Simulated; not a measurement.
## TiMo: convergence with scf exx energy threshold

TiMo:

```xyz
2
Lattice="3.1649 0.0000 0.0000 0.0000 3.1649 0.0000 0.0000 0.0000 3.1649" Properties=species:S:1:pos:R:3 pbc="T T T"
Ti    1.5825    1.5825    1.5825
Mo    0.0000    0.0000    0.0000
```

The cell was built by a generator and needn't be a form met in nature.

| Item | Value |
| --- | --- |
| Program | unnamed code |
| Task | convergence study |
| Functional | PBE0 |
| Potentials or basis | built-in PAW |
| Cutoff | 420 eV (not typed: the program's choice for these potentials) |
| k mesh | 4 × 4 × 4 |
| Occupations | gaussian, width 0.05 eV |
| Spin | no spin polarisation |

These are the settings of the first run; the series varies scf exx energy threshold, with any setting tied to it.

Hardware: 2 threads of Arm Neoverse V2, with other jobs on the host.

| scf exx energy threshold | energy less the tightest run, at zero smearing (meV/atom) | SCF cycles | CPU time (s) | peak memory (GiB) |
| --- | --- | --- | --- | --- |
| 0.01 | 0.00 | 29 | 14 | 0.61 |
| 0.001 | 0.00 | 31 | 14 | 0.61 |
| 0.0001 | 0.00 | 31 | 15 | 0.61 |
| 1e-05 | 0.00 | 29 | 14 | 0.61 |
| 1e-06 | 0.00 | 34 | 14 | 0.61 |
| 1e-07 | 0.00 | 40 | 15 | 0.61 |

Against the tightest run, the energy stays within 1 meV/atom from 0.01 on. The tightest run that finished is the yardstick and may itself not be fully converged.

Caveat, for the tightest run too: the k mesh is coarse (spacing up to 0.50 Å⁻¹), so the values aren't converged, least of all with exact exchange.
